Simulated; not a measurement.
**Thickness series of a ZrC/BP/Hf junction**

Wanted: T(E), the conductance and its decay constant for ZrC/BP/Hf. The lower electrode is ZrC rock salt(111), the upper one Hf hcp(0001); the barrier is BP zinc blende(111) (whole bilayers). In the first transport cell, after relaxation, the nearest pair of electrode and barrier is Zr–P at 3.03 Å, at a slant, at the lower face and Hf–B at 2.56 Å, at a slant, at the upper one. All share a net of side 3.33 Å, which strains the lower electrode by +0.0 %, the upper one by +4.1 % and the barrier by +3.5 %, against typed lattice constants near PBE's. The first steps treat the bulk electrodes alone.

Main program and level: unnamed code; PBE DFT, plane waves, PAW files, in the first sound run; inputs show where later runs differ.

### 1. The structure

The structure is cubic, space group Fm-3m (No. 225). The conventional cell has a = 4.710 Å, b = 4.710 Å, c = 4.710 Å, α = 90.00°, β = 90.00°, γ = 90.00°. Nearest to Zr lie 6 C at 2.35 Å. Nearest to C lie 6 Zr at 2.35 Å. Farther neighbours are not listed.

### 2. The strained electrode, 6 atoms, electrode ZrC rock salt(111)

The electrode is held to the junction's net and relaxed along the normal; its spacing is used for the ideal lead layers.

The input, input.yaml:

```yaml
crystal:
  lattice:
    - [3.33, 0.0, 0.0]
    - [-1.665, 2.8838645946, 0.0]
    - [0.0, 0.0, 8.1587702258]
  atoms:
    - { symbol: Zr, position: [0.0, 0.0, 0.0] }
    - { symbol: C, position: [0.3333333333, 0.6666666667, 0.1666666667] }
    - { symbol: Zr, position: [0.6666666667, 0.3333333333, 0.3333333333] }
    - { symbol: C, position: [0.0, 0.0, 0.5] }
    - { symbol: Zr, position: [0.3333333333, 0.6666666667, 0.6666666667] }
    - { symbol: C, position: [0.6666666667, 0.3333333333, 0.8333333333] }
kpoints:
  mp_grid: { grid: [12, 12, 4] }
scf:
  occupations: { method: fermi_dirac, width: 0.1 }
  max_iter: 150
hamiltonian:
  xc: pbe
relax:
  f_tol: 0.01
  max_steps: 40
  cell: { fix: [a, b, angles] }
```

Started as:

```bash
$ dft run input.yaml --threads 4 --pin off --max-ram 10240MiB --backend cpu --events-out ev --progress --plain --runs-dir out
```

Numbers of over 12 decimals in the logs are rounded to 6 here.

What it wrote:

```text
Engine: dft, aarch64-unknown-linux-gnu
Pseudopotentials: kind: paw
Pseudopotential: Zr, paw, valence charge 12, recommended cutoff 420 eV (normal), Zr.paw
Pseudopotential: C, paw, valence charge 4, recommended cutoff 420 eV (normal), C.paw
Functional definition: PBE
  parameter kappa = 0.804
  parameter beta = 0.066725
  exchange = pbe_x(kappa = kappa, mu = beta*pi^2/3)
  correlation = pbe_c(beta = beta)
Crystal: 6 atoms, lattice volume = 78.351 Å³
Basis set: ecut = 420 eV, 1563 PW (Γ), exchange–correlation on 48×48×120 points (8 copies of the dense FFT grid, shifted against one another)
Bands: 30, of which v1, the nominal top of the filled ones, is band 24 counted from 1 (23 counted from 0)
Symmetry: 36 space group operations
Space group: R-3m (ITA 166), of the structure as read, at distance tolerance 4.3e-5 Å
k-points: 69 of 576
Non-local potential: Zr, projectors of the file, l = 0: 3, l = 1: 2, l = 2: 2, l = 3: 2
Non-local potential: C, projectors of the file, l = 0: 2, l = 1: 2, l = 2: 1
PAW form: soft (Blöchl's): semilocal exchange-correlation on the pseudo side does not see the compensation charge
PAW one-centre angular grid: Zr, 590 points (default); XC on 64 Gauss nodes
PAW one-centre angular grid: C, 110 points (default); XC on 64 Gauss nodes
Initial density: superposition of atomic densities (neutral atoms: chi_scale 0, normalization atom), corrected by the library's trained network
Initial wavefunctions: pseudopotential atomic-orbital guess
Functional: x = pbe(κ = 0.804, μ = 0.219515), c = pbe(β = 0.066725)
SCF iter   1: F=—  HF=-13309.503495 eV  |F-HF|=—  |Δ(HF+E_count)|=         —  Δρ=1.38e-3  dr2=1.43e-3  ethr=1.77e-3  ⟨swp⟩=4.2  Hψ=8009  notcnv=0
preconditioner: auto → Kerker (q_TF=auto, 2.514 Å⁻¹)  [metal: Δε(μ)=0.090 eV  Ē_g=16.613 eV  σ=0.100 eV  W_gap=0.22  n_scr=24 (ndim 8)  ℏωp=27.2 eV  f_vac=0.000  D(μ)=0.91/eV (n_scr^D=2)]
SCF iter   2: F=—  HF=-13309.501703 eV  |F-HF|=—  |Δ(HF+E_count)|=   1.79e-3  Δρ=5.48e-4  dr2=8.00e-5  ethr=2.99e-6  ⟨swp⟩=2.0  Hψ=4199  notcnv=0
SCF iter   3: F=—  HF=-13309.501772 eV  |F-HF|=—  |Δ(HF+E_count)|=   6.84e-5  Δρ=2.47e-4  dr2=1.41e-5  ethr=1.67e-7  ⟨swp⟩=2.0  Hψ=2618  notcnv=0
SCF iter   4: F=—  HF=-13309.501787 eV  |F-HF|=—  |Δ(HF+E_count)|=   1.52e-5  Δρ=2.69e-5  dr2=4.22e-7  ethr=2.93e-8  ⟨swp⟩=2.9  Hψ=3640  notcnv=0
iter 5 did not close the SCF: its close was put off for the readings that it lacked (scf_convergence_deferred on its scf_iter line)
SCF iter   5: F=-13309.501787 eV  HF=-13309.501787 eV  |F-HF|=7.99e-9  |Δ(HF+E_count)|=   1.74e-8  Δρ=9.15e-6  dr2=4.35e-8  ethr=8.80e-10  ⟨swp⟩=2.3  Hψ=3171  notcnv=0
SCF iter   6: F=-13309.501787 eV  HF=-13309.501787 eV  |F-HF|=3.09e-10  |Δ(HF+E_count)|=   1.52e-8  Δρ=1.54e-6  dr2=7.87e-10  ethr=9.06e-11  ⟨swp⟩=2.0  Hψ=6627  notcnv=0
SCF 1 converged in 6 iterations: F = -13309.501787 eV  dr2 = 7.87e-10
  greatest PAW one-centre occupation: 0.996 electrons in one spin orbital (limit 2), on the Zr atom at site 4 (counted from 0), in its partial waves of l = 0
relax step   1: F+E_penalty+E_count = -13309.50178707 eV  Δ(F+E_penalty+E_count) = +0.000e0 eV  max|allowed force component| = 3.194e-26 eV/Å  Δτ_max = 0.0000 Å  P = -0.108 GPa  Ω = 78.351 Å³  fix = [a, b, alpha, beta, gamma]  reactions: a -0.087, b -0.087 GPa  (6 SCF iters, dr2 threshold 1.00e-7 eV, accepted)
Crystal: 6 atoms, lattice volume = 78.276 Å³
Initial density: handed on by an earlier stage of this run
Initial wavefunctions: those handed on with the density
iter 1 solved again at ethr=5.61e-8 eV; its pass at ethr=3.10e-3 eV (dr2=2.69e-5 eV) is discarded
SCF iter   1: F=—  HF=-13309.501860 eV  |F-HF|=—  |Δ(HF+E_count)|=         —  Δρ=1.56e-4  dr2=2.28e-5  ethr=5.61e-8  ⟨swp⟩=2.0  Hψ=10192  notcnv=0
preconditioner: auto → Kerker (q_TF=auto, 2.515 Å⁻¹)  [metal: Δε(μ)=0.087 eV  Ē_g=16.614 eV  σ=0.100 eV  W_gap=0.21  n_scr=24 (ndim 8)  ℏωp=27.2 eV  f_vac=0.000  D(μ)=0.91/eV (n_scr^D=2)]
SCF iter   2: F=—  HF=-13309.501855 eV  |F-HF|=—  |Δ(HF+E_count)|=   5.83e-6  Δρ=4.54e-5  dr2=1.24e-6  ethr=4.75e-8  ⟨swp⟩=2.0  Hψ=2893  notcnv=0
SCF iter   3: F=—  HF=-13309.501854 eV  |F-HF|=—  |Δ(HF+E_count)|=   1.74e-7  Δρ=2.03e-5  dr2=2.27e-7  ethr=2.59e-9  ⟨swp⟩=2.3  Hψ=2686  notcnv=0
SCF iter   4: F=-13309.501854 eV  HF=-13309.501854 eV  |F-HF|=1.95e-10  |Δ(HF+E_count)|=   2.16e-8  Δρ=2.59e-6  dr2=4.74e-9  ethr=1.18e-10  ⟨swp⟩=4.0  Hψ=7281  notcnv=0
SCF 2 converged in 4 iterations: F = -13309.501854 eV  dr2 = 4.74e-9
relax step   2: F+E_penalty+E_count = -13309.50185440 eV  Δ(F+E_penalty+E_count) = -6.733e-5 eV  max|allowed force component| = 4.506e-27 eV/Å  Δτ_max = 0.0000 Å  P = +0.105 GPa  Ω = 78.276 Å³  energy of the carried Pulay correction = +9.224e-5 eV  fix = [a, b, alpha, beta, gamma]  (4 SCF iters, dr2 threshold 5.69e-8 eV, rejected (line search))
Crystal: 6 atoms, lattice volume = 78.323 Å³
iter 1 solved again at ethr=2.14e-8 eV; its pass at ethr=3.10e-3 eV (dr2=1.03e-5 eV) is discarded
SCF iter   1: F=—  HF=-13309.501836 eV  |F-HF|=—  |Δ(HF+E_count)|=         —  Δρ=9.75e-5  dr2=8.85e-6  ethr=2.14e-8  ⟨swp⟩=2.0  Hψ=10205  notcnv=0
preconditioner: auto → Kerker (q_TF=auto, 2.514 Å⁻¹)  [metal: Δε(μ)=0.086 eV  Ē_g=16.613 eV  σ=0.100 eV  W_gap=0.21  n_scr=24 (ndim 8)  ℏωp=27.2 eV  f_vac=0.000  D(μ)=0.91/eV (n_scr^D=2)]
SCF iter   2: F=—  HF=-13309.501834 eV  |F-HF|=—  |Δ(HF+E_count)|=   1.93e-6  Δρ=2.82e-5  dr2=4.59e-7  ethr=1.84e-8  ⟨swp⟩=2.0  Hψ=2893  notcnv=0
SCF iter   3: F=—  HF=-13309.501834 eV  |F-HF|=—  |Δ(HF+E_count)|=   6.19e-8  Δρ=1.24e-5  dr2=8.10e-8  ethr=9.57e-10  ⟨swp⟩=2.3  Hψ=2674  notcnv=0
SCF iter   4: F=—  HF=-13309.501834 eV  |F-HF|=—  |Δ(HF+E_count)|=   8.34e-9  Δρ=1.52e-6  dr2=1.63e-9  ethr=1.69e-10  ⟨swp⟩=2.9  Hψ=3757  notcnv=0
SCF iter   5: F=-13309.501834 eV  HF=-13309.501834 eV  |F-HF|=9.09e-12  |Δ(HF+E_count)|=  1.98e-10  Δρ=2.98e-7  dr2=4.88e-11  ethr=1.00e-12  ⟨swp⟩=3.1  Hψ=8516  notcnv=0
SCF 3 converged in 5 iterations: F = -13309.501834 eV  dr2 = 4.88e-11
relax step   3: F+E_penalty+E_count = -13309.50183405 eV  Δ(F+E_penalty+E_count) = -4.697e-5 eV  max|allowed force component| = 6.377e-29 eV/Å  Δτ_max = 0.0000 Å  P = -0.030 GPa  Ω = 78.323 Å³  energy of the carried Pulay correction = +3.402e-5 eV  fix = [a, b, alpha, beta, gamma]  reactions: a -0.044, b -0.044 GPa  (5 SCF iters, accepted)
Initial wavefunctions: pseudopotential atomic-orbital guess (no wavefunctions were taken with the density)
iter 1 solved again at ethr=3.94e-8 eV; its pass at ethr=3.10e-3 eV (dr2=1.89e-5 eV) is discarded
SCF iter   1: F=—  HF=-13309.501774 eV  |F-HF|=—  |Δ(HF+E_count)|=         —  Δρ=2.17e-6  dr2=5.10e-10  ethr=3.94e-8  ⟨swp⟩=3.3  Hψ=13596  notcnv=0
eigensolver tolerance schedule: the retry pair's looser diagonalisation over-reported the residual by 37057.29 of it (diagonalisation noise at 0.89 of the residual, at the tolerance the schedule requests for it); recorded, not acted on — ethr = c·dr2/N_el stays at c = 1.0e-1
SCF iter   2: F=—  HF=-13309.501774 eV  |F-HF|=—  |Δ(HF+E_count)|=   2.75e-7  Δρ=1.20e-6  dr2=1.47e-10  ethr=1.06e-12  ⟨swp⟩=3.4  Hψ=4509  notcnv=0
SCF iter   3: F=-13309.501774 eV  HF=-13309.501774 eV  |F-HF|=0.00e0  |Δ(HF+E_count)|=  5.44e-10  Δρ=1.17e-7  dr2=2.49e-12  ethr=1.00e-12  ⟨swp⟩=4.0  Hψ=6513  notcnv=0
SCF 4 converged in 3 iterations: F = -13309.501774 eV  dr2 = 2.49e-12
relax step   4: F+E_penalty+E_count = -13309.50177358 eV  Δ(F+E_penalty+E_count) = +6.046e-5 eV  max|allowed force component| = 4.061e-27 eV/Å  Δτ_max = 0.0000 Å  P = -0.030 GPa  Ω = 78.323 Å³  fix = [a, b, alpha, beta, gamma]  reactions: a -0.045, b -0.045 GPa  stress off target by 1.43e-3 GPa on what of the cell is left free  SCF on the basis re-selected at this cell (its energy is not comparable with the rows above)  (3 SCF iters)
basis re-selected at this cell: Δ(F+E_penalty+E_count) = +6.046e-5 eV, ΔP = -0.001 GPa vs the last step (what re-selecting the basis moved, of the pressure what is left beyond the Pulay correction that the steps carried, after the strain that the cell walked since its last selection, with what the two solves' SCF thresholds leave and, on support functions, any second-order correction that the steps lacked; it is no m [...]
SCF converged after 3 iterations
Free energy (F): -13309.501774 eV
Harris-Foulkes:  -13309.501774 eV  (|F-HF|=0.00e0)
Internal energy: -13309.470842 eV  (E = F + TS)
E sigma→0 (E₀):  -13309.486308 eV
Entropy (-TS):   -0.030932 eV (-5.155 meV/atom)
Fermi energy:    14.786617 eV
--- Per-component energies (eV) ---
  E_band       = -150.969470
  E_kinetic    = 1266.574692
  E_local      = -1792.846401  (includes V_loc(G=0)·N_el)
  E_nonlocal   = 313.140960
  E_hartree    = 538.134614
  E_xc         = -633.987875
  E_vxc        = -757.912926  (∫ρ·V_xc dr)
  E_paw        = -9155.955961  (= ΣΔE_a)
  E_vpaw       = -256.195138  (= ΣTr[D̂ρ^β])
  E_aug_tail   = 0.000102  (compensation charges beyond the density's cutoff)
  E_ewald      = -3844.530972
  E_smearing   = -0.030932  (= −TS)
  E_closure    = -0.000000  (closes the sum)
  Σ components = -13309.501774   (vs F -13309.501774, Δ=0.00e0)
--- Forces (eV/Å), atoms counted from 1 ---
  atom   1  Zr     0.00000000     0.00000000     0.00000000
  atom   2  C      0.00000000    -0.00000000     0.00000000
  atom   3  Zr    -0.00000000     0.00000000     0.00000000
  atom   4  C      0.00000000     0.00000000     0.00000000
  atom   5  Zr     0.00000000     0.00000000     0.00000000
  atom   6  C     -0.00000000    -0.00000000     0.00000000
  max |Σ_I F_I| component: 1.75e-27 eV/Å
--- Stress (GPa, compression-positive) ---
       -0.044866      -0.000000      -0.000000
       -0.000000      -0.044866      -0.000000
       -0.000000      -0.000000      -0.001428
  P = ⅓ Tr σ = -0.0304 GPa (-0.304 kbar)
--- Relaxed structure (3 steps of the walk, 2 accepted, 1 SCFs on fresh bases) ---
  F+E_penalty+E_count = -13309.50177358 eV   max|allowed force component| = 4.061e-27 eV/Å   (the final SCF, on the basis selected at the relaxed cell)
  cell:  # Å, volume = 78.3234 Å³
    - [3.330000, 0, 0]
    - [-1.665000, 2.883865, 0]
    - [0, 0, 8.155906]
  atoms:
    - { symbol: Zr, position: [0, 0, 0] }
    - { symbol: C, position: [0.333333, 0.666667, 0.166667] }
    - { symbol: Zr, position: [0.666667, 0.333333, 0.333333] }
    - { symbol: C, position: [0, 0, 0.5] }
    - { symbol: Zr, position: [0.333333, 0.666667, 0.666667] }
    - { symbol: C, position: [0.666667, 0.333333, 0.833333] }
```

Wall time 7.5 s (4 threads of Arm Neoverse V1, shared host); peak memory 0.47 GiB; 27 s of CPU time.

Little changed from the start: no atom moved by 0.005 Å and no cell edge by 0.1 %.

This step gave:

| Quantity | Value |
| --- | --- |
| free energy | -13309.5018 eV |
| Fermi energy | 14.79 eV |
| pressure | -0.03039 GPa |

### 3. The strained electrode, 2 atoms, electrode Hf hcp(0001)

System of this step: Hf. The structure is hexagonal, space group P6_3/mmc (No. 194). Conventional cell: a = 3.330 Å, b = 3.330 Å, c = 4.906 Å, α = 90.00°, β = 90.00°, γ = 120.00°. Nearest to Hf lie 12 Hf at 3.12 to 3.33 Å.

The electrode is held to the junction's net and relaxed along the normal; its spacing is used for the ideal lead layers.

input.yaml, the sections that differ from step 2:

```yaml
crystal:
  lattice:
    - [3.33, 0.0, 0.0]
    - [-1.665, 2.8838645946, 0.0]
    - [0.0, 0.0, 4.906390625]
  atoms:
    - { symbol: Hf, position: [0.0, 0.0, 0.0] }
    - { symbol: Hf, position: [0.3333333333, 0.6666666667, 0.5] }
kpoints:
  mp_grid: { grid: [12, 12, 6] }
# scf, hamiltonian, relax: as in step 2
```

What it wrote:

```text
[...]
Crystal: 2 atoms, lattice volume = 47.117 Å³
Basis set: ecut = 420 eV, 929 PW (Γ), exchange–correlation on 48×48×72 points (8 copies of the dense FFT grid, shifted against one another)
Bands: 32, of which v1, the nominal top of the filled ones, is band 26 counted from 1 (25 counted from 0)
Symmetry: 24 space group operations
[...]
k-points: 76 of 864
[...]
SCF iter   1: F=—  HF=-31442.667943 eV  |F-HF|=—  |Δ(HF+E_count)|=         —  Δρ=3.13e-3  dr2=2.78e-3  ethr=1.77e-3  ⟨swp⟩=4.1  Hψ=7850  notcnv=0
[...]
SCF iter   6: F=-31442.668362 eV  HF=-31442.668362 eV  |F-HF|=2.64e-9  |Δ(HF+E_count)|=   2.25e-7  Δρ=1.39e-5  dr2=6.74e-8  ethr=1.92e-10  ⟨swp⟩=3.8  Hψ=11715  notcnv=0
SCF 1 converged in 6 iterations: F = -31442.668362 eV  dr2 = 6.74e-8
[...]
relax step   1: F+E_penalty+E_count = -31442.66836238 eV  Δ(F+E_penalty+E_count) = +0.000e0 eV  max|allowed force component| = 1.388e-16 eV/Å  Δτ_max = 0.0000 Å  P = -3.933 GPa  Ω = 47.117 Å³  fix = [a, b, alpha, beta, gamma]  reactions: a -6.518, b -6.518 GPa  (6 SCF iters, dr2 threshold 1.00e-7 eV, accepted)
Crystal: 2 atoms, lattice volume = 47.669 Å³
[...]
SCF iter   5: F=-31442.668821 eV  HF=-31442.668821 eV  |F-HF|=2.37e-8  |Δ(HF+E_count)|=   2.99e-7  Δρ=7.54e-6  dr2=2.87e-8  ethr=3.85e-10  ⟨swp⟩=4.3  Hψ=8942  notcnv=0
SCF 2 converged in 5 iterations: F = -31442.668821 eV  dr2 = 2.87e-8
relax step   2: F+E_penalty+E_count = -31442.66882115 eV  Δ(F+E_penalty+E_count) = -4.588e-4 eV  max|allowed force component| = 1.943e-16 eV/Å  Δτ_max = 0.0000 Å  P = -5.081 GPa  Ω = 47.669 Å³  energy of the carried Pulay correction = -1.359e-4 eV  fix = [a, b, alpha, beta, gamma]  reactions: a -7.185, b -7.185 GPa  (5 SCF iters, dr2 threshold 2.00e-7 eV, accepted)
Crystal: 2 atoms, lattice volume = 47.441 Å³
[...]
SCF iter   4: F=-31442.669511 eV  HF=-31442.669511 eV  |F-HF|=8.60e-8  |Δ(HF+E_count)|=   1.20e-7  Δρ=1.65e-5  dr2=1.09e-7  ethr=3.85e-10  ⟨swp⟩=4.8  Hψ=9418  notcnv=0
SCF 3 converged in 4 iterations: F = -31442.669511 eV  dr2 = 1.09e-7
relax step   3: F+E_penalty+E_count = -31442.66951088 eV  Δ(F+E_penalty+E_count) = -6.897e-4 eV  max|allowed force component| = 4.533e-16 eV/Å  Δτ_max = 0.0000 Å  P = -4.616 GPa  Ω = 47.441 Å³  energy of the carried Pulay correction = -7.989e-5 eV  fix = [a, b, alpha, beta, gamma]  reactions: a -6.916, b -6.916 GPa  (4 SCF iters, dr2 threshold 2.00e-7 eV, accepted)
[...]
SCF iter   6: F=-31442.669594 eV  HF=-31442.669594 eV  |F-HF|=2.18e-11  |Δ(HF+E_count)|=  7.28e-12  Δρ=9.30e-8  dr2=4.99e-12  ethr=1.00e-12  ⟨swp⟩=6.0  Hψ=11851  notcnv=0
SCF 4 converged in 6 iterations: F = -31442.669594 eV  dr2 = 4.99e-12
relax step   4: F+E_penalty+E_count = -31442.66959439 eV  Δ(F+E_penalty+E_count) = -8.351e-5 eV  max|allowed force component| = 3.423e-16 eV/Å  Δτ_max = 0.0000 Å  P = -4.615 GPa  Ω = 47.441 Å³  fix = [a, b, alpha, beta, gamma]  reactions: a -6.916, b -6.916 GPa  stress off target by 1.36e-2 GPa on what of the cell is left free  SCF on the basis re-selected at this cell (its energy is not comparable with the rows above)  (6 SCF iters)
basis re-selected at this cell: Δ(F+E_penalty+E_count) = -8.351e-5 eV, ΔP = +0.000 GPa vs the last step (what re-selecting the basis moved, of the pressure what is left beyond the Pulay correction that the steps carried, after the strain that the cell walked since its last selection, with what the two solves' SCF thresholds leave and, on support functions, any second-order correction that the steps lacked; it is no m [...]
SCF converged after 6 iterations
Free energy (F): -31442.669594 eV
[...]
Internal energy: -31442.614321 eV  (E = F + TS)
E sigma→0 (E₀):  -31442.641958 eV
Entropy (-TS):   -0.055273 eV (-27.637 meV/atom)
Fermi energy:    18.661264 eV
[...]
--- Stress (GPa, compression-positive) ---
       -6.916125       0.000000      -0.000000
        0.000000      -6.916125      -0.000000
        0.000000      -0.000000      -0.013593
  P = ⅓ Tr σ = -4.6153 GPa (-46.153 kbar)
--- Relaxed structure (3 steps of the walk, 3 accepted, 1 SCFs on fresh bases) ---
[...]
cell:  # Å, volume = 47.4408 Å³
    - [3.330000, 0, 0.0]
    - [-1.665000, 2.883865, 0.0]
    - [0.0, 0.0, 4.940067]
  atoms:
    - { symbol: Hf, position: [9.251858539620035e-18, -5.088522196306339e-17, 0.0] }
    - { symbol: Hf, position: [0.333333, 0.666667, 0.5] }
```

The job ended after 5 s (4 threads; peak memory 0.41 GiB; 18 s of CPU time).

The steps of the relaxation:

| step | energy less that of the first step (eV) | largest force component (eV/Å) | pressure (GPa) | volume (Å³) |
| --- | --- | --- | --- | --- |
| 1 | 0.0000 | 0.0000 | -3.93 | 47.12 |
| 2 | -0.0005 | 0.0000 | -5.08 | 47.67 |
| 3 | -0.0011 | 0.0000 | -4.62 | 47.44 |
| 4* | -0.0012 | 0.0000 | -4.62 | 47.44 |

Relaxation steps marked * repeat the geometry before them on a plane-wave basis chosen anew for their cell, so energy and pressure can jump there.

Forces are held to the 24 operations that the run works with; a distortion that breaks them can't arise in this run.

```csv
"conventional cell, symmetrised",before,after,change
a (Å),3.330,3.330,-0.0 %
b (Å),3.330,3.330,-0.0 %
c (Å),4.906,4.940,+0.7 %
volume (Å³/atom),23.56,23.72,+0.7 %
```

The relaxed structure:

```
Hf
1.0
     3.33000    0.00000    0.00000
    -1.66500    2.88386    0.00000
     0.00000    0.00000    4.94007
Hf
2
Direct
  0.00000 0.00000 0.00000
  0.33333 0.66667 0.50000
```

This step gave:

```yaml
free_energy: -31442.6696 eV
fermi_energy: 18.66 eV
pressure: -4.615 GPa
```

[end of part 1 of 6]

[Logs are printed without paths, hosts, clocks, repeated set-up lines and the standing remarks that a program may print on its own settings, such as how far it seeks lower states.]

[Hosts, paths, dates, database ids (printed as entryN), source tags and the programs' standing remarks are cut or masked in the printed files.]
